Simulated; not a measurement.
The elements of this relaxed trial crystal are hidden behind letters.

```
lattice vectors (Å)
   3.2056    0.0000    0.0000
  -1.6028    2.7761    0.0000
   0.0000    0.0000   12.5821
fractional positions
X 0.0000 0.0000 0.0000
X 0.0000 0.0000 0.5000
Z 0.3333 0.6667 0.2500
Z 0.6667 0.3333 0.7500
Q 0.3333 0.6667 0.0854
Q 0.6667 0.3333 0.5854
Q 0.3333 0.6667 0.4146
Q 0.6667 0.3333 0.9146
```

The calculation used DFT PBE, scalar-relativistic, plane waves, PAW. Settings of the last relaxation (8-atom cell): 420 eV, 12×12×4 k points, Gaussian smearing of 0.10 eV, no spin polarisation.

| Property | Result |
| --- | --- |
| Space group | P6_3/mmc (No. 194) |
| Conventional cell | a = 3.206 Å, c = 12.582 Å |
| Volume per atom | 14.00 Å³ |
| Density | 6.50 g/cm³ |
| Formation energy | −0.95 eV/atom |
| Gap on the 12×12×4 mesh of the 8-atom cell | 0 eV (a metal) |

Energies are uncorrected and count from the elements' standard states at the same level.

**Question.** X is a d-block element of period 4, Z is a p-block element of period 5 and Q is a p-block element of period 2. Which elements are they?

**Answer.** X = Zn, Z = Sb, Q = O, so the formula is ZnSbO2. Density times volume gives a mean mass of 6.50 × 14.00/1.6605 = 54.8 u per atom, and this set has 54.8 u. Zn is surrounded by 6 O at 2.14 Å; Sb is surrounded by 2 O at 2.07 Å; around O lie 1 Sb at 2.07 Å and 3 Zn at 2.14 Å. Other sets within the hints have nearly the same mass, so mass alone doesn't settle it; this one was computed.

These runs have no spin–orbit coupling, which can matter for Sb. A structure relaxed within its symmetry needn't be a true minimum. Another cell of ZnSbO2 relaxed alike, in P1, lies 48 meV/atom lower, so this cell isn't the stable form at this level.

Wall time of the runs with 8 atoms in the input, where recorded: PBE single point, 6.5 s; PBE cell relaxation (3 runs), 38 s to 17 min each. They ran on one thread of Intel Xeon at 2.7 GHz. Launch command: `dft run input.yaml --threads 1 --pin off --max-ram 2560MiB --backend cpu --events-out ev --progress --plain --runs-dir out`. Each time covers all that its run computed. The hosts were shared, so the times are rough. The program was a development build.
